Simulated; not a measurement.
LiCl built on the zincblende prototype at its r2SCAN geometry, run in a plane-wave code at 3 levels of theory. The cell comes from a prototype generator: it can be a known phase or a hypothetical one. Spin polarisation is off.

The r2SCAN input:
```yaml
crystal:
  lattice:
    - [0.0, 2.733043709, 2.733043709]
    - [2.733043709, 0.0, 2.733043709]
    - [2.733043709, 2.733043709, 0.0]
  atoms:
    - { symbol: Li, position: [0.0, 0.0, 0.0] }
    - { symbol: Cl, position: [0.25, 0.25, 0.25] }
kpoints:
  mp_grid: { grid: [8, 8, 8] }
  band_path:
    path:
      - [0.0, 0.0, 0.0]
      - [-0.5, -0.5, 0.0]
      - [-0.375, -0.375, 0.25]
      - [-0.375, 0.0, 0.375]
      - [0.0, 0.0, 0.5]
      - [-0.5, -0.25, 0.25]
    npoints: 1
hamiltonian:
  xc: r2scan
scf:
  occupations: { method: fixed }
  n_extra_bands: 4
output:
  forces: true
  stress: true
  eigenvalues: true
```

Main results, then, where recorded, the levels near the gap in eV from the Fermi energy (columns number the bands from 0), one row a point of the path (Γ, X, U, K, L, W):
```
Crystal: 2 atoms, lattice volume = 40.829 Å³
Symmetry: 24 space group operations
Space group: F-43m (ITA 216)
```
```
Basis set: ecut = 500 eV, 1037 PW (Γ)
Bands: 9, of which v1, the nominal top of the filled ones, is band 5 counted from 1 (4 counted from 0)
k-points: 29 of 512 (time reversal used)
Free energy (F): -1292.781704 eV
Fermi energy:    -0.625565 eV
--- Stress (GPa, compression-positive) ---
        0.015234       0.000000       0.000000
        0.000000       0.015234       0.000000
        0.000000       0.000000       0.015234
  P = ⅓ Tr σ = 0.0152 GPa (0.152 kbar)
```
```tsv
band_2	band_3	band_4	band_5	band_6	band_7
0.000	0.000	0.000	6.713	10.966	10.966
-1.677	-0.847	-0.847	7.170	10.296	14.566
-1.530	-1.249	-0.670	8.195	10.919	13.375
-1.530	-1.249	-0.670	8.195	10.919	13.375
-2.061	-0.292	-0.292	9.123	11.056	11.056
-1.433	-1.149	-0.988	8.675	11.433	11.703
```

The r2SCAN gap is direct at Γ: 6.71 eV.

Question: In the first input these blocks are replaced (the band path and keys that only write files left aside):
```yaml
kpoints:
  mp_grid: { grid: [6, 6, 6] }
hamiltonian:
  xc: hse06
```
What comes out?

Answer:
```
Basis set: ecut = 420 eV, 821 PW (Γ)
Bands: 9, of which v1, the nominal top of the filled ones, is band 5 counted from 1 (4 counted from 0)
k-points: 16 of 216 (time reversal used)
Exchange kernel: α = 0.2500, screened, ω = 0.2079 Å⁻¹, Wigner–Seitz truncation, v(0) = 1046.4470 eV·Å³, q-mesh 6×6×6
hybrid outer 1: dexx = +1.095e-3 eV, tail = 3.93e-6 eV
hybrid outer 2: dexx = +6.094e-8 eV, tail = 1.88e-8 eV, Δε = 9.90e-4 eV
Free energy (F): -1288.726429 eV
Fermi energy:    -1.206584 eV
--- Stress (GPa, compression-positive) ---
        0.197467       0.000000       0.000000
        0.000000       0.197467       0.000000
        0.000000       0.000000       0.197467
  P = ⅓ Tr σ = 0.1975 GPa (1.975 kbar)
```
```tsv
band_2	band_3	band_4	band_5	band_6	band_7
0.000	0.000	0.000	7.385	11.691	11.691
-1.779	-0.899	-0.899	7.943	11.044	15.194
-1.614	-1.326	-0.711	8.979	11.673	14.100
-1.614	-1.326	-0.711	8.979	11.673	14.100
-2.175	-0.313	-0.313	9.793	11.828	11.828
-1.510	-1.228	-1.039	9.490	12.195	12.387
```
The HSE06 gap is direct at Γ: 7.39 eV. The mean stress, +0.2 GPa, is small, and the program warns that its thresholds are loose for a hybrid's stress.

Hartree-Fock. Against the first input these blocks differ (the band path and keys that only write files left aside):
```yaml
kpoints:
  mp_grid: { grid: [6, 6, 6] }
hamiltonian:
  xc: hf
```

```
Basis set: ecut = 420 eV, 821 PW (Γ)
Bands: 9, of which v1, the nominal top of the filled ones, is band 5 counted from 1 (4 counted from 0)
k-points: 16 of 216 (time reversal used)
hybrid outer 1: dexx = +7.681e-2 eV, tail = 7.34e-4 eV
hybrid outer 2: dexx = +3.319e-5 eV, tail = 3.83e-6 eV, Δε = 1.28e-2 eV
hybrid outer 3: dexx = +2.643e-7 eV, tail = 2.41e-8 eV, Δε = 1.14e-3 eV, ΔF = 1.39e-17 eV/Å
Free energy (F): -1272.264633 eV
Fermi energy:    -4.649649 eV
--- Stress (GPa, compression-positive) ---
        1.942432       0.000000       0.000000
        0.000000       1.942432       0.000000
        0.000000       0.000000       1.942432
  P = ⅓ Tr σ = 1.9424 GPa (19.424 kbar)
```
```tsv
band_2	band_3	band_4	band_5	band_6	band_7
0.000	0.000	0.000	14.451	19.508	19.508
-2.201	-1.088	-1.088	14.896	18.462	23.379
-1.963	-1.619	-0.860	16.052	19.162	22.174
-1.963	-1.619	-0.860	16.052	19.162	22.174
-2.644	-0.381	-0.381	17.161	19.503	19.503
-1.827	-1.531	-1.225	16.578	19.694	20.147
```

The Hartree-Fock gap is direct at Γ: 14.45 eV. At this geometry Hartree-Fock finds +1.9 GPa, compression counted positive: its own equilibrium volume is larger. (The program warns that its thresholds are loose for a hybrid's stress.)

The hybrids run on coarser meshes, which limits their stresses and small splittings of levels.

Totals of different functionals can't be compared.

The meshes of the hybrids are coarse, so their gaps aren't converged to the digits shown.

Timing: 6 timed runs behind this (inputs of 2 atoms) needed 1.4 to 31 s of wall time each (median 5.4 s), on 2 threads (processor not recorded). Of these: r2SCAN single point, 2.2 s; r2SCAN relaxation, 6.1 s; HSE06 single point, 31 s. Launch command: `dft run input.yaml --threads 2 --pin off --max-ram 2211MiB --backend cpu --events-out ev --progress --plain --runs-dir out`. The times give a sense of scale, and aren't a controlled comparison. The program was a development build.
